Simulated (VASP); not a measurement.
# XPS shifts in Ga4CuN3

Which atoms of Ga4CuN3 bind their core electrons more tightly, and does the hole change the order?

Calculated with VASP 6.6.1; PBEsol, spin-polarised from a ferromagnetic start; plane waves and PAW (Cu, Ga_d, N), in the first sound run; inputs show where later runs differ.

## (1) Starting point

The cell holds 8 atoms: 1 Cu, 4 Ga and 3 N. Its edges and angles: a = 6.420 Å, b = 6.420 Å, c = 14.632 Å, α = 90.0°, β = 90.0°, γ = 120.0°. It derives from GaN. In the sheet, Cu replaces an atom. Regions: centre, 4 atoms (1 Cu and 3 Ga); next shell, 3 atoms (3 N); far, 1 atom (1 Ga). Vacuum lies along c.

Coordinates:

```cif
data_structure
_symmetry_space_group_name_H-M 'P 1'
_symmetry_Int_Tables_number 1
_cell_length_a 6.4200
_cell_length_b 6.4200
_cell_length_c 14.6317
_cell_angle_alpha 90.000
_cell_angle_beta 90.000
_cell_angle_gamma 120.000
_cell_volume 522.27
loop_
_atom_site_label
_atom_site_type_symbol
_atom_site_fract_x
_atom_site_fract_y
_atom_site_fract_z
_atom_site_occupancy
Cu1 Cu 0.83107 0.66325 0.52159 1
Ga2 Ga 0.66588 0.83465 0.48067 1
Ga3 Ga 0.16707 0.33414 0.48002 1
Ga4 Ga 0.66862 0.33695 0.47980 1
Ga5 Ga 0.16397 0.83211 0.47928 1
N6 N 0.33232 0.16416 0.48027 1
N7 N 0.33314 0.66304 0.47983 1
N8 N 0.82715 0.16319 0.47841 1
```

## (2) Relaxation

The atoms are relaxed first inside the given cell, which is kept (ISIF = 0), since core levels depend on the positions.

INCAR

```
SYSTEM = Ga4CuN3
PREC = Normal
ENCUT = 400
EDIFF = 1E-05
NELM = 100
ISMEAR = 0
SIGMA = 0.1
LREAL = Auto
ALGO = Fast
GGA = PS
NBANDS = 53
ISPIN = 2
MAGMOM = 0.6 0.3 0 0.3 0.3 0 0 0
LASPH = .TRUE.
LMAXMIX = 4
LORBIT = 11
LWAVE = .FALSE.
LCHARG = .FALSE.
NCORE = 4
IBRION = 2
NSW = 50
ISIF = 0
EDIFFG = -0.05
```

POSCAR

```
Ga4CuN3
1.0
    6.4200000000      0.0000000000      0.0000000000
   -3.2100000000      5.5598830923      0.0000000000
    0.0000000000      0.0000000000     14.6316949909
Cu Ga N
1 4 3
Direct
    0.8310743340      0.6632472250      0.5215865280
    0.6658777310      0.8346548770      0.4806674370
    0.1670725330      0.3341393180      0.4800205280
    0.6686150710      0.3369490980      0.4797969700
    0.1639725170      0.8321066780      0.4792849590
    0.3323244740      0.1641563580      0.4802715780
    0.3331445960      0.6630401120      0.4798324320
    0.8271517030      0.1631876250      0.4784134720
```

KPOINTS

```
Automatic mesh
0
Gamma
3 3 1
0 0 0
```

The projector-augmented-wave data sets are Cu, Ga_d and N (PBE family, release 64).

Started as:

```sh
mpirun -np 4 vasp_std
```

Output:

```text
[banner, memory and clock lines left out]
running    4 mpi-ranks, on    1 nodes
 distrk:  each k-point on    4 cores,    1 groups
 distr:  one band on    4 cores,    1 groups

 POSCAR found type information on POSCAR CuGaN
 POSCAR found :  3 types and       8 ions
|                                                                             |
|               ----> ADVICE to this user running VASP <----                  |
|                                                                             |
|     You have a (more or less) 'small supercell' and for smaller cells       |
|     it is recommended to use the reciprocal-space projection scheme!        |
|     The real-space optimization is not efficient for small cells and it     |
|     is also less accurate ...                                               |
|     Therefore, set LREAL=.FALSE. in the INCAR file.                         |
|                                                                             |

|                                                                             |
|               ----> ADVICE to this user running VASP <----                  |
|                                                                             |
|     You enforced a specific xc type in the INCAR file but a different       |
|     [... a line on the potential file left out ...]
|     I HOPE YOU KNOW WHAT YOU ARE DOING!                                     |
|                                                                             |

 LDA part: xc-table for (Slater+PW92), standard interpolation
 POSCAR, INCAR and KPOINTS ok, starting setup
 FFT: planning ... GRIDC
 FFT: planning ... GRID_SOFT
 FFT: planning ... GRID
 WAVECAR not read
 entering main loop
       N       E                     dE             d eps       ncg     rms          rms(c)
DAV:   1     0.611035445740E+03    0.61104E+03   -0.30603E+04  1124   0.122E+03
DAV:   2     0.757839860671E+02   -0.53525E+03   -0.50006E+03  1252   0.322E+02
DAV:   3    -0.375861550913E+02   -0.11337E+03   -0.11005E+03  1448   0.153E+02
DAV:   4    -0.475498541182E+02   -0.99637E+01   -0.98467E+01  1443   0.469E+01
DAV:   5    -0.478857681432E+02   -0.33591E+00   -0.33505E+00  1470   0.891E+00    0.193E+01
RMM:   6    -0.408077226820E+02    0.70780E+01   -0.51851E+01  1217   0.389E+01    0.101E+01
RMM:   7    -0.379912366148E+02    0.28165E+01   -0.17538E+01  1160   0.282E+01    0.431E+00
RMM:   8    -0.379664432023E+02    0.24793E-01   -0.15565E+00  1460   0.413E+00    0.286E+00
RMM:   9    -0.379324956099E+02    0.33948E-01   -0.36665E-01  1292   0.339E+00    0.867E-01
RMM:  10    -0.379515196164E+02   -0.19024E-01   -0.13448E-01  1293   0.205E+00    0.512E-01
RMM:  11    -0.379861889956E+02   -0.34669E-01   -0.64496E-02  1454   0.105E+00    0.355E-01
RMM:  12    -0.380231808791E+02   -0.36992E-01   -0.20216E-02  1193   0.696E-01    0.218E-01
RMM:  13    -0.380218274805E+02    0.13534E-02   -0.13017E-02  1224   0.471E-01    0.134E-01
RMM:  14    -0.380224155091E+02   -0.58803E-03   -0.44446E-03  1349   0.232E-01    0.670E-02
RMM:  15    -0.380234347256E+02   -0.10192E-02   -0.37834E-03  1178   0.239E-01    0.890E-02
RMM:  16    -0.380235824238E+02   -0.14770E-03   -0.10641E-03  1047   0.146E-01    0.474E-02
RMM:  17    -0.380240715907E+02   -0.48917E-03   -0.83722E-04  1133   0.977E-02    0.241E-02
RMM:  18    -0.380254542808E+02   -0.13827E-02   -0.30533E-04   949   0.782E-02    0.251E-02
RMM:  19    -0.380265858129E+02   -0.11315E-02   -0.24513E-04   948   0.516E-02    0.124E-02
RMM:  20    -0.380271496111E+02   -0.56380E-03   -0.13010E-04   878   0.276E-02    0.632E-03
RMM:  21    -0.380273428998E+02   -0.19329E-03   -0.47583E-05   797   0.206E-02    0.437E-03
RMM:  22    -0.380274298843E+02   -0.86984E-04   -0.21063E-05   748   0.137E-02    0.152E-03
RMM:  23    -0.380274572587E+02   -0.27374E-04   -0.92414E-06   669   0.981E-03    0.123E-03
RMM:  24    -0.380274708383E+02   -0.13580E-04   -0.40524E-06   506   0.699E-03    0.571E-04
RMM:  25    -0.380274754426E+02   -0.46044E-05   -0.15422E-06   444   0.562E-03
   1 F= -.38027475E+02 E0= -.38020787E+02  d E =-.380275E+02  mag=     0.0002
 curvature:   0.00 expect dE= 0.000E+00 dE for cont linesearch  0.000E+00
 trial: gam= 0.00000 g(F)=  0.755E+01 g(S)=  0.000E+00 ort = 0.000E+00 (trialstep = 0.100E+01)
 search vector abs. value=  0.755E+01
 bond charge predicted
       N       E                     dE             d eps       ncg     rms          rms(c)
DAV:   1    -0.242362316215E+01    0.35604E+02   -0.42164E+03  1164   0.659E+02    0.870E+00
RMM:   2    -0.342467173632E+02   -0.31823E+02   -0.35852E+02  1465   0.116E+02    0.552E+00
RMM:   3    -0.386056825394E+02   -0.43590E+01   -0.50003E+01  1408   0.481E+01    0.476E+00
RMM:   4    -0.390134458981E+02   -0.40776E+00   -0.10433E+01  1462   0.196E+01    0.344E+00
RMM:   5    -0.387246898569E+02    0.28876E+00   -0.20740E+00  1438   0.815E+00    0.187E+00
RMM:   6    -0.386185377646E+02    0.10615E+00   -0.54213E-01  1351   0.500E+00    0.784E-01
RMM:   7    -0.386236761587E+02   -0.51384E-02   -0.32848E-01  1173   0.453E+00    0.511E-01
RMM:   8    -0.386262032881E+02   -0.25271E-02   -0.94858E-02  1529   0.177E+00    0.307E-01
RMM:   9    -0.386236595769E+02    0.25437E-02   -0.18595E-02  1395   0.938E-01    0.119E-01
RMM:  10    -0.386242376041E+02   -0.57803E-03   -0.69219E-03  1480   0.499E-01    0.385E-02
RMM:  11    -0.386244541160E+02   -0.21651E-03   -0.15940E-03  1417   0.244E-01    0.225E-02
RMM:  12    -0.386246591752E+02   -0.20506E-03   -0.55507E-04  1431   0.117E-01    0.172E-02
RMM:  13    -0.386246897065E+02   -0.30531E-04   -0.10872E-04  1080   0.730E-02    0.630E-03
RMM:  14    -0.386248203938E+02   -0.13069E-03   -0.11149E-04  1005   0.628E-02    0.108E-02
RMM:  15    -0.386248551166E+02   -0.34723E-04   -0.29786E-05   717   0.277E-02    0.986E-03
RMM:  16    -0.386248985236E+02   -0.43407E-04   -0.49415E-05   824   0.392E-02    0.648E-03
RMM:  17    -0.386249077818E+02   -0.92582E-05   -0.11319E-05   700   0.195E-02
   2 F= -.38624908E+02 E0= -.38624603E+02  d E =-.597432E+00  mag=    -0.0000
[... from here on, the cycles between the ionic steps are left out ...]
   3 F= -.39741308E+02 E0= -.39735039E+02  d E =-.171383E+01  mag=     0.0000
   4 F= -.39972618E+02 E0= -.39966349E+02  d E =-.231310E+00  mag=     0.0000
   5 F= -.39976532E+02 E0= -.39970263E+02  d E =-.235224E+00  mag=    -0.0000
   6 F= -.40194743E+02 E0= -.40188474E+02  d E =-.218211E+00  mag=    -0.0000
   7 F= -.40502475E+02 E0= -.40495787E+02  d E =-.525944E+00  mag=    -0.0000
   8 F= -.40522683E+02 E0= -.40514335E+02  d E =-.546152E+00  mag=    -0.0000
   9 F= -.40564008E+02 E0= -.40554474E+02  d E =-.413251E-01  mag=    -0.0000
  10 F= -.40613923E+02 E0= -.40604797E+02  d E =-.912398E-01  mag=    -0.0000
  11 F= -.40652235E+02 E0= -.40644068E+02  d E =-.383121E-01  mag=    -0.0000
  12 F= -.40659210E+02 E0= -.40651453E+02  d E =-.452865E-01  mag=    -0.0000
  13 F= -.40690746E+02 E0= -.40683449E+02  d E =-.315362E-01  mag=    -0.0000
  14 F= -.40699497E+02 E0= -.40692392E+02  d E =-.402873E-01  mag=     0.0000
  15 F= -.40712346E+02 E0= -.40705248E+02  d E =-.128488E-01  mag=    -0.0000
  16 F= -.40712786E+02 E0= -.40705690E+02  d E =-.132890E-01  mag=    -0.0000
  17 F= -.40712778E+02 E0= -.40705679E+02  d E =-.132807E-01  mag=    -0.0000
  18 F= -.40715972E+02 E0= -.40708949E+02  d E =-.319428E-02  mag=    -0.0000
  19 F= -.40715970E+02 E0= -.40708940E+02  d E =-.319185E-02  mag=    -0.0000
  20 F= -.40715979E+02 E0= -.40708951E+02  d E =-.320091E-02  mag=    -0.0000
  21 F= -.40715976E+02 E0= -.40708948E+02  d E =-.319859E-02  mag=    -0.0000
  22 F= -.40717337E+02 E0= -.40710439E+02  d E =-.136078E-02  mag=     0.0000
  23 F= -.40717337E+02 E0= -.40710433E+02  d E =-.136098E-02  mag=     0.0000
  24 F= -.40717638E+02 E0= -.40710760E+02  d E =-.300412E-03  mag=     0.0000
  25 F= -.40717661E+02 E0= -.40710779E+02  d E =-.323758E-03  mag=     0.0000
  26 F= -.40717661E+02 E0= -.40710779E+02  d E =-.323582E-03  mag=     0.0000
  27 F= -.40717665E+02 E0= -.40710782E+02  d E =-.327370E-03  mag=     0.0000
 curvature:  -0.07 expect dE=-0.231E-04 dE for cont linesearch -0.205E-06
 trial: gam= 0.52060 g(F)=  0.343E-03 g(S)=  0.000E+00 ort = 0.539E-04 (trialstep = 0.108E+01)
 search vector abs. value=  0.658E-03
 bond charge predicted
       N       E                     dE             d eps       ncg     rms          rms(c)
DAV:   1    -0.407175365594E+02    0.12648E-03   -0.14106E-01  1070   0.175E+00    0.351E-02
RMM:   2    -0.407178480686E+02   -0.31151E-03   -0.33545E-03  1458   0.426E-01    0.165E-02
RMM:   3    -0.407179474256E+02   -0.99357E-04   -0.10038E-03  1390   0.204E-01    0.172E-02
RMM:   4    -0.407179600167E+02   -0.12591E-04   -0.15954E-04  1224   0.840E-02    0.121E-02
RMM:   5    -0.407179618365E+02   -0.18198E-05   -0.31750E-05   768   0.452E-02
  28 F= -.40717962E+02 E0= -.40711077E+02  d E =-.297188E-03  mag=     0.0000
 trial-energy change:   -0.000297  1 .order   -0.000272   -0.000400   -0.000143
 step:   1.6762(harm=  1.6762)  dis= 0.00613  next Energy=   -40.717976 (dE=-0.311E-03)
 reached required accuracy - stopping structural energy minimisation
```

It took 13 min on 4 MPI ranks of Intel Xeon Platinum 8175M at 2.50GHz (Skylake/Cascade Lake), shared host; peak memory 0.76 GiB.

Lines that name or quote the potential files are left out of all logs, and their timing lines are given in words.

OUTCAR, selected parts (step 2):

```text
ion  position               nearest neighbor table
   1  0.831  0.663  0.522-   4 1.91   5 1.95   2 1.97
   2  0.666  0.835  0.481-   8 1.83   7 1.85   1 1.97
   3  0.167  0.334  0.480-   7 1.83   6 1.86   8 1.89
   4  0.669  0.337  0.480-   8 1.85   6 1.87   1 1.91
   5  0.164  0.832  0.479-   6 1.85   7 1.88   1 1.95
   6  0.332  0.164  0.480-   5 1.85   3 1.86   4 1.87
   7  0.333  0.663  0.480-   3 1.83   2 1.85   5 1.88
   8  0.827  0.163  0.478-   2 1.83   4 1.85   3 1.89

  LATTYP: Found a hexagonal cell.
 ALAT       =     6.4200000000
 C/A-ratio  =     2.2790802167

 Subroutine GETGRP returns: Found  1 space group operations
 (whereof  1 operations were pure point group operations)

The static configuration has the point symmetry C_1 .

 Found      5 irreducible k-points:

   k-points           NKPTS =      5   k-points in BZ     NKDIM =      5   number of bands    NBANDS=     53

   dimension x,y,z NGX =    32 NGY =   32 NGZ =   72
   dimension x,y,z NGXF=    64 NGYF=   64 NGZF=  144

   ENCUT  =  400.0 eV  29.40 Ry    5.42 a.u.  10.47 10.47 23.86*2*pi/ulx,y,z

   NELECT =      78.0000    total number of electrons

 k-points in reciprocal lattice and weights: Automatic mesh
   0.00000000  0.00000000  0.00000000       0.111
   0.33333333 -0.00000000  0.00000000       0.222
   0.00000000  0.33333333  0.00000000       0.222
  -0.33333333  0.33333333  0.00000000       0.222
   0.33333333  0.33333333  0.00000000       0.222

 average (electrostatic) potential at core
       1 -73.2691       2 -71.9207       3 -72.0478       4 -71.9068       5 -71.9094
       6 -70.7097       7 -70.7060       8 -70.7042

 E-fermi :  -1.7189

 spin component 1
 k-point     1 :       0.0000    0.0000    0.0000
  band No.  band energies     occupation
    ...
     34      -4.8722      1.00000
     35      -4.6392      1.00000
     36      -4.6113      1.00000
     37      -3.8976      1.00000
     38      -3.8927      1.00000
     39      -1.5917      0.03609
     40      -1.0692      0.00000
     41      -0.9477      0.00000
     42      -0.2983      0.00000
     43       0.7650      0.00000
    ...

 k-point     2 :       0.3333   -0.0000    0.0000
  band No.  band energies     occupation
    ...
     35      -4.7565      1.00000
     36      -4.7304      1.00000
     37      -4.3127      1.00000
     38      -4.0086      1.00000
     39      -2.2415      1.00000
     40      -1.3330      0.00000
     41      -1.1240      0.00000
     42       0.7523      0.00000
     43       1.1850      0.00000
     44       1.2972      0.00000
    ...

 k-point     3 :       0.0000    0.3333    0.0000
  band No.  band energies     occupation
    ...
     35      -4.7538      1.00000
     36      -4.7332      1.00000
     37      -4.3113      1.00000
     38      -4.0104      1.00000
     39      -2.2414      1.00000
     40      -1.3283      0.00000
     41      -1.1184      0.00000
     42       0.7518      0.00000
     43       1.1895      0.00000
     44       1.2935      0.00000
    ...

 k-point     4 :      -0.3333    0.3333    0.0000
  band No.  band energies     occupation
    ...
     35      -4.7760      1.00000
     36      -4.7420      1.00000
     37      -4.3167      1.00000
     38      -3.9947      1.00000
     39      -2.2942      1.00000
     40      -1.2951      0.00000
     41      -1.0600      0.00000
     42       0.8026      0.00000
     43       1.1445      0.00000
     44       1.3088      0.00000
    ...

 k-point     5 :       0.3333    0.3333    0.0000
  band No.  band energies     occupation
    ...
     35      -4.9674      1.00000
     36      -4.9507      1.00000
     37      -4.7196      1.00000
     38      -3.7457      1.00000
     39      -2.1898      1.00000
     40      -1.7157      0.48195
     41      -1.3486      0.00000
     42       1.0898      0.00000
     43       1.2874      0.00000
     44       1.5185      0.00000
    ...

 spin component 2
 k-point     1 :       0.0000    0.0000    0.0000
  band No.  band energies     occupation
    ...
     34      -4.8722      1.00000
     35      -4.6392      1.00000
     36      -4.6113      1.00000
     37      -3.8976      1.00000
     38      -3.8927      1.00000
     39      -1.5917      0.03609
     40      -1.0692      0.00000
     41      -0.9477      0.00000
     42      -0.2983      0.00000
     43       0.7650      0.00000
    ...

  energy-cutoff  :      400.00
  volume of cell :      522.27
      direct lattice vectors                 reciprocal lattice vectors
     6.420000000  0.000000000  0.000000000     0.155763240  0.089929948  0.000000000
    -3.210000000  5.559883092  0.000000000     0.000000000  0.179859897  0.000000000
     0.000000000  0.000000000 14.631694991     0.000000000  0.000000000  0.068344782

 POSITION                                       TOTAL-FORCE (eV/Angst)
 -----------------------------------------------------------------------------------
      3.20782      3.69787      8.36730        -0.003557      0.009248      0.013128
      1.53420      4.66639      7.13098        -0.015064     -0.000724      0.016983
     -0.00126      1.84495      6.86316         0.007365     -0.021038     -0.002194
      3.20942      1.80288      7.03164         0.018836     -0.020678     -0.020296
     -1.56805      4.64591      7.03728         0.002571      0.016243     -0.012835
      1.59914      0.92115      6.77997        -0.019331     -0.002102     -0.019138
     -0.00171      3.69198      6.78483         0.016123      0.014310      0.007305
      4.81866      0.92103      6.77398        -0.006943      0.004741      0.017048
 -----------------------------------------------------------------------------------
    total drift:                                0.000383      0.000704     -0.074342

  FREE ENERGIE OF THE ION-ELECTRON SYSTEM (eV)
  ---------------------------------------------------
  free  energy   TOTEN  =       -40.7179618365 eV

  energy  without entropy=      -40.7041919335  energy(sigma->0) =      -40.71107688

 reached required accuracy - stopping structural energy minimisation

 total charge
# of ion       s       p       d       tot
------------------------------------------
    1        0.531   0.260   9.225  10.016
    2        0.931   0.817  10.093  11.841
    3        0.833   0.900  10.158  11.891
    4        0.932   0.811  10.091  11.833
    5        0.932   0.811  10.091  11.834
    6        1.259   2.409   0.000   3.668
    7        1.259   2.411   0.000   3.670
    8        1.259   2.410   0.000   3.669
--------------------------------------------------
tot          7.935  10.830  49.657  68.422

 magnetization (x)
# of ion       s       p       d       tot
------------------------------------------
    1        0.000   0.000   0.000   0.000
    2        0.000   0.000   0.000   0.000
    3        0.000   0.000  -0.000   0.000
    4        0.000   0.000  -0.000   0.000
    5       -0.000   0.000  -0.000   0.000
    6       -0.000  -0.000   0.000  -0.000
    7        0.000   0.000   0.000   0.000
    8       -0.000  -0.000   0.000  -0.000
--------------------------------------------------
tot         -0.000  -0.000   0.000  -0.000
```

CONTCAR:

```
Ga4CuN3
   1.00000000000000
     6.4199999999999999    0.0000000000000000    0.0000000000000000
    -3.2100000000000000    5.5598830922999998    0.0000000000000000
     0.0000000000000000    0.0000000000000000   14.6316949908999998
  Cu              Ga              N
     1     4     3
Direct
     0.8322095777980016    0.6650991759625526    0.5718613645627872
     0.6586203507303364    0.8392968820480036    0.4873650415292448
     0.1657198899299394    0.3318318642554690    0.4690608425680733
     0.6620420000995555    0.3242650072284837    0.4805758293017476
     0.1735621187481767    0.8356135866314154    0.4809614846057897
     0.3319266820673597    0.1656786736083201    0.4633752515909492
     0.3317539374904180    0.6640393568104874    0.4637079057414719
     0.8333984021362117    0.1656567444552602    0.4629661840999361
```

The moments of the start collapse, so the state is non-magnetic; other starts or orders were not tried. The PAW data sets were made with PBE, which is usual practice but a small mismatch for other functionals.

The steps of the relaxation (22 of 28):

| step | energy less that of the first step (eV) | largest force (eV/Å) |
| --- | --- | --- |
| 1 | 0.0000 | 7.3513 |
| 2 | -0.5974 | 4.7804 |
| 4 | -1.9451 | 1.5202 |
| 5 | -1.9491 | 1.4815 |
| 6 | -2.1673 | 1.1814 |
| 7 | -2.4750 | 1.4866 |
| 9 | -2.5365 | 1.3838 |
| 10 | -2.5864 | 0.5989 |
| 11 | -2.6248 | 0.4485 |
| 13 | -2.6633 | 0.3311 |
| 14 | -2.6720 | 0.2900 |
| 15 | -2.6849 | 0.2634 |
| 16 | -2.6853 | 0.1775 |
| 18 | -2.6885 | 0.0950 |
| 19 | -2.6885 | 0.0866 |
| 20 | -2.6885 | 0.0909 |
| 22 | -2.6899 | 0.0659 |
| 23 | -2.6899 | 0.0647 |
| 24 | -2.6902 | 0.0676 |
| 25 | -2.6902 | 0.0507 |
| 27 | -2.6902 | 0.0522 |
| 28 | -2.6905 | 0.0346 |

The atoms that moved most (Å):

| atom | dx | dy | dz | length |
| --- | --- | --- | --- | --- |
| Cu1 | 0.001 | 0.010 | 0.736 | 0.736 |
| N6 | -0.007 | 0.008 | -0.247 | 0.247 |
| N7 | -0.012 | 0.006 | -0.236 | 0.236 |
| N8 | 0.032 | 0.014 | -0.226 | 0.229 |
| Ga3 | -0.001 | -0.013 | -0.160 | 0.161 |
| Ga2 | -0.061 | 0.026 | 0.098 | 0.119 |
| Ga4 | -0.001 | -0.071 | 0.011 | 0.071 |
| Ga5 | 0.050 | 0.019 | 0.025 | 0.059 |

Final coordinates:

```xyz
8
Lattice="6.4200 0.0000 0.0000 -3.2100 5.5599 0.0000 0.0000 0.0000 14.6317" Properties=species:S:1:pos:R:3
Cu    3.2078    3.6979    8.3673
Ga    1.5342    4.6664    7.1310
Ga   -0.0013    1.8449    6.8632
Ga    3.2094    1.8029    7.0316
Ga   -1.5681    4.6459    7.0373
N     1.5991    0.9212    6.7800
N    -0.0017    3.6920    6.7848
N     4.8187    0.9210    6.7740
```

Numbers from this step:

```yaml
free_energy_toten: -40.72 eV
energy_at_zero_smearing: -40.71 eV
fermi_energy: -1.719 eV
```

The spin moment in the PAW sphere vanishes on all atoms.

At PBEsol, with these data sets, the largest force is down to 0.035 eV/Å.

(Part 1 of 3 ends here.)

[Lines on the potential files, build, host, timing and source positions are cut from VASP's logs without a mark.]

[Logs are printed without paths, hosts, clocks, repeated set-up lines and the standing remarks that a program may print on its own settings, such as how far it seeks lower states.]

[Hosts, paths, dates, database ids (printed as entryN), source tags and the programs' standing remarks are cut or masked in the printed files.]
